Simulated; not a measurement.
## RhO2: reading a single point

```
Rh O
1.0
     4.48327    0.00000    0.00000
     0.00000    4.48327    0.00000
     0.00000    0.00000    3.09556
Rh O
2 4
Direct
  0.00000 0.00000 0.00000
  0.50000 0.50000 0.50000
  0.30530 0.30530 0.00000
  0.19470 0.80530 0.50000
  0.69470 0.69470 0.00000
  0.80530 0.19470 0.50000
```

The numbers come from plane-wave PAW DFT: r2SCAN, no spin polarisation, 500 eV, 8×8×11 Γ-centred k points, fermi-dirac occupations (width 0.026 eV). Nothing was relaxed.

(1) What do density and ELF say about some of the short contacts?

(2) Is the cell too large or too small?

(3) What happens at the Fermi level?

(4) What is the formation energy?

Origin: a known structure type with other elements, at an estimated volume, so it need not be a known compound. Caveats: many states at the Fermi level without spin polarisation, so a magnetic state may lie lower.

Results:

(1) Rh–O at 1.94 Å: least valence density 0.91 e/Å³ and ELF 0.23 there. These are pseudo-fields; inside the PAW spheres they differ from the all-electron ones.

(2) The pressure is -0.8 GPa (compression positive), so with the atoms held at these fractions the cell would first shrink. The principal stresses -2.9, 0.3, 0.3 GPa differ, so its shape would change too.

(3) It is a metal, with about 3.9 states/eV a cell as the mean within 0.25 eV of the Fermi level, mostly Rh d (49 %) and O p (49 %).

(4) -0.95 eV an atom against the elements' usual phases (free molecules for gases, crystals otherwise, with no correction for O₂ or N₂), so it is bound against them; other compounds may still compete. Relaxing would lower it.

The run behind this (6 atoms in its input) took 82 s (wall time) on one thread (processor not recorded). The program was a development build.
